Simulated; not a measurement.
**Al₅GaSb₆ (P3m1) at 2 levels of theory**

One geometry, relaxed with PBE; plane waves with PAW potentials, scalar-relativistic. No spin polarisation. Gaps are the least over mesh and band path; pressure is positive in compression.

```xyz
12
Lattice="4.3876 0.0000 0.0000 -2.1938 3.7998 0.0000 0.0000 0.0000 21.6754" Properties=species:S:1:pos:R:3 pbc="T T T"
Al    2.1938    1.2666    3.6149
Al    2.1938    1.2666   10.8409
Al    2.1938    1.2666   18.0601
Al    0.0000    2.5332    0.0010
Al    0.0000    2.5332    7.2286
Ga    0.0000    2.5332   14.4582
Sb    2.1938    1.2666    6.3187
Sb    2.1938    1.2666   13.5470
Sb    2.1938    1.2666   20.7659
Sb    0.0000    2.5332    2.7049
Sb    0.0000    2.5332    9.9325
Sb    0.0000    2.5332   17.1566
```

```
level  cutoff (eV)   k mesh  gap (eV)  pressure (GPa)
  PBE          420  12×12×2      0.48             0.0
```

**Question.** What comes out on the same cell with PBEsol?

**Answer.**
```
 level  cutoff (eV)   k mesh  gap (eV)  pressure (GPa)
PBEsol          420  12×12×2      0.43            -1.8
```

Spin-orbit coupling matters for the bands of heavy elements and is left out.

The structure comes from a generated guess; another structure or a mixture of phases may lie lower.

Wall-clock times with 12 atoms in the input, where recorded: PBE cell relaxation, 5.8 min; PBEsol single point, 7.9 min; PBE single point, 8.1 min. They ran on one thread of Intel Xeon Platinum 8488C (Sapphire Rapids). Each time covers all that its run computed. The hosts were shared, and the program was a development build.
